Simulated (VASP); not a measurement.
## VASP 6.6.1 run: CsCl

INCAR

```
ISMEAR = 0
EDIFF = 1E-9
NBANDS = 15
NELM = 120
ISIF = 2
LWAVE = .FALSE.
LCHARG = .FALSE.
PREC = Accurate
IBRION = -1
ENCUT = 400
SIGMA = 0.5
LREAL = .FALSE.
LASPH = .TRUE.
NSW = 0
GGA = PE
```

KPOINTS

```
KPOINTS created by Atomic Simulation Environment
0
Gamma
6 6 6
0 0 0
```

POSCAR

```
Cs Cl
 1.0000000000000000
     0.0000000000000000    3.5022897780000002    3.5415154234999999
     3.5022897780000002    0.0000000000000000    3.5415154234999999
     3.5022897780000002    3.5022897780000002    0.0000000000000000
 Cs  Cl
   1   1
Cartesian
  0.0000000000000000  0.0000000000000000  0.0000000000000000
  3.5022897779999997  3.5022897779999997  3.5415154234999995
```

The recommended PBE PAW datasets give the neutral cell 16 valence electrons.

Command

```
mpirun -np 1 vasp_std
```

OSZICAR

```
N       E                     dE             d eps       ncg     rms          rms(c)
DAV:   1     0.838455579461E+02    0.83846E+02   -0.55726E+03   908   0.725E+02
DAV:   2    -0.283308726842E+00   -0.84129E+02   -0.77367E+02  1336   0.146E+02
DAV:   3    -0.701636970064E+01   -0.67331E+01   -0.67116E+01  1138   0.454E+01
DAV:   4    -0.708296447743E+01   -0.66595E-01   -0.66584E-01  1103   0.565E+00
DAV:   5    -0.708388701610E+01   -0.92254E-03   -0.92252E-03  1215   0.659E-01    0.245E+00
DAV:   6    -0.664864059549E+01    0.43525E+00   -0.59781E-01  1096   0.386E+00    0.176E+00
DAV:   7    -0.661639818415E+01    0.32242E-01   -0.17434E-01  1131   0.199E+00    0.115E+00
DAV:   8    -0.663215320626E+01   -0.15755E-01   -0.18895E-02   921   0.867E-01    0.206E-01
DAV:   9    -0.663400547038E+01   -0.18523E-02   -0.42162E-03  1103   0.325E-01    0.131E-01
DAV:  10    -0.663490241566E+01   -0.89695E-03   -0.74538E-04   914   0.175E-01    0.274E-02
DAV:  11    -0.663493936583E+01   -0.36950E-04   -0.53484E-05  1096   0.447E-02    0.980E-03
DAV:  12    -0.663494904708E+01   -0.96812E-05   -0.15530E-05   935   0.251E-02    0.280E-03
DAV:  13    -0.663494919196E+01   -0.14488E-06   -0.20720E-07  1194   0.294E-03    0.189E-03
DAV:  14    -0.663494928383E+01   -0.91864E-07   -0.21617E-07   963   0.281E-03    0.242E-04
DAV:  15    -0.663494924622E+01    0.37608E-07   -0.67709E-09  1152   0.578E-04    0.224E-04
DAV:  16    -0.663494924431E+01    0.19130E-08   -0.13928E-09  1022   0.245E-04    0.358E-05
DAV:  17    -0.663494924650E+01   -0.21921E-08   -0.59752E-11   828   0.488E-05    0.435E-06
DAV:  18    -0.663494924622E+01    0.28228E-09   -0.10960E-11   590   0.191E-05
   1 F= -.66349492E+01 E0= -.66349492E+01  d E =-.962939E-10
```

Standard output (part)

```
POSCAR found type information on POSCAR CsCl
 POSCAR found :  2 types and       2 ions
 LDA part: xc-table for (Slater+PW92), standard interpolation
 POSCAR, INCAR and KPOINTS ok, starting setup
 WAVECAR not read
 entering main loop
```

From OUTCAR

```
k-points           NKPTS =     30   k-points in BZ     NKDIM =     30   number of bands    NBANDS=     15

   NELECT =      16.0000    total number of electrons

   dimension x,y,z NGX =    32 NGY =   32 NGZ =   32
   dimension x,y,z NGXF=    64 NGYF=   64 NGZF=   64

  energy-cutoff  :      400.00
  volume of cell :       86.88
      direct lattice vectors                 reciprocal lattice vectors
     0.000000000  3.502289778  3.541515423    -0.142763744  0.142763744  0.141182500
     3.502289778  0.000000000  3.541515423     0.142763744 -0.142763744  0.141182500
     3.502289778  3.502289778  0.000000000     0.142763744  0.142763744 -0.141182500

 k-points in reciprocal lattice and weights: KPOINTS created by Atomic Simulation Env
   0.00000000  0.00000000  0.00000000       0.005
   0.16666667  0.00000000  0.00000000       0.037
   0.33333333  0.00000000  0.00000000       0.037
   0.50000000  0.00000000  0.00000000       0.019
   0.16666667  0.16666667  0.00000000       0.009
   0.33333333  0.16666667  0.00000000       0.037
   0.50000000  0.16666667  0.00000000       0.037
  -0.33333333  0.16666667  0.00000000       0.037
   ...

 E-fermi :   0.6805

 k-point     1 :       0.0000    0.0000    0.0000
  band No.  band energies     occupation
      1     -20.5788      2.00000
      2     -13.4858      2.00000
      3      -7.2997      2.00000
      4      -7.2997      2.00000
      5      -7.2968      2.00000
      6      -1.6357      2.00000
      7      -1.6163      2.00000
      8      -1.6163      2.00000
      9       3.2752      0.00000
     10       5.3746      0.00000
     11       5.4334      0.00000
     12       5.4334      0.00000
     13       6.2899      0.00000
     14       6.3493      0.00000
     15       9.1989      0.00000

 k-point     2 :       0.1667    0.0000    0.0000
  band No.  band energies     occupation
      1     -20.5709      2.00000
      2     -13.4997      2.00000
      3      -7.3266      2.00000
      4      -7.3022      2.00000
      5      -7.3016      2.00000
      6      -1.8028      2.00000
      7      -1.7157      2.00000
      8      -1.7083      2.00000
      9       3.8364      0.00000
     10       5.3050      0.00000
     11       5.6954      0.00000
     12       5.7290      0.00000
     13       6.6666      0.00000
     14       6.7331      0.00000
     15      10.0920      0.00000

 k-point     3 :       0.3333    0.0000    0.0000
  band No.  band energies     occupation
      1     -20.5549      2.00000
      2     -13.5275      2.00000
      3      -7.3821      2.00000
      4      -7.3106      2.00000
      5      -7.3050      2.00000
      6      -2.1047      2.00000
      7      -1.8813      2.00000
      8      -1.8793      2.00000
      9       4.9836      0.00000
     10       5.4888      0.00000
     11       6.4771      0.00000
     12       6.5029      0.00000
     13       7.6446      0.00000
     14       7.7224      0.00000
     15      10.2774      0.00000

 ...

  Total        0.1919543      0.1919543      0.0439938      0.0000000     -0.0000000      0.0000000
  in kB        3.5398527      3.5398527      0.8112946      0.0000000     -0.0000000      0.0000000
  external PRESSURE =       2.6303334 kB  Pullay stress =       0.0000000 kB

 POSITION                                       TOTAL-FORCE (eV/Angst)
 -----------------------------------------------------------------------------------
      0.00000      0.00000      0.00000         0.000000      0.000000     -0.000000
      3.50229      3.50229      3.54152         0.000000      0.000000      0.000000
 -----------------------------------------------------------------------------------
    total drift:                                0.000000     -0.000000      0.000000

  FREE ENERGIE OF THE ION-ELECTRON SYSTEM (eV)
  ---------------------------------------------------
  free  energy   TOTEN  =        -6.6349492462 eV

  energy  without entropy=       -6.6349492461  energy(sigma->0) =       -6.63494925
```

It converged. Results: gap between bands v and c on the k mesh 4.87 eV; least direct gap on the k mesh 4.89 eV; pressure 0.3 GPa. Band v is the last that the valence electrons fill when counted band by band, and c is the next.

On sound settings PBE gives a gap of 4.87 eV on its mesh and a pressure of 0.3 GPa for the intended cell.

The run took about 28 s on one core of a shared host (Intel Xeon Platinum 8488C) and held 0.18 GiB at most.
